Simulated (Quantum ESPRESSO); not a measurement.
TiAs:

```
Ti As
1.0
     0.00000    2.88157    2.88157
     2.88157    0.00000    2.88157
     2.88157    2.88157    0.00000
Ti As
1 1
Direct
  0.00000 0.00000 0.00000
  0.75000 0.75000 0.75000
```

The cell was built by a generator and needn't be a form met in nature.

Base run:

| Item | Value |
| --- | --- |
| Program | Quantum ESPRESSO 7.5 |
| Functional | PBE |
| Potentials or basis | SSSP 1.3 efficiency PBE |
| Cutoff | 748 eV |
| Density cutoff | 5987 eV |
| k mesh | 8 × 8 × 8 |
| Occupations | fermi-dirac, width 0.05 eV |
| Spin | no spin polarisation |
| Hubbard terms | Ti d U = 5 eV |

Its results: band gap on the k mesh none (metal or under the smearing width); pressure 3.9 GPa.

Problem. The run is repeated on the same cell with these changes: hubbard terms from Ti d U = 5 eV to Ti d U = 1 eV. What comes out?

Solution. Band gap on the k mesh none (metal or under the smearing width); pressure 0.8 GPa.

Caveats: U without spin polarisation on a metal has little footing; the U is typed as a test and isn't derived for this compound.

Not every run made on this cell is shown here.

Time and hardware: of two timed runs behind this (PBE+U single point; inputs of 2 atoms), the shorter took 33 s of wall time and the longer 38 s, on one thread of Arm Neoverse V1. Launch command of the longer: `OMP_NUM_THREADS=1 pw.x -in pw.in > pw.out`. The hosts were shared with other jobs.
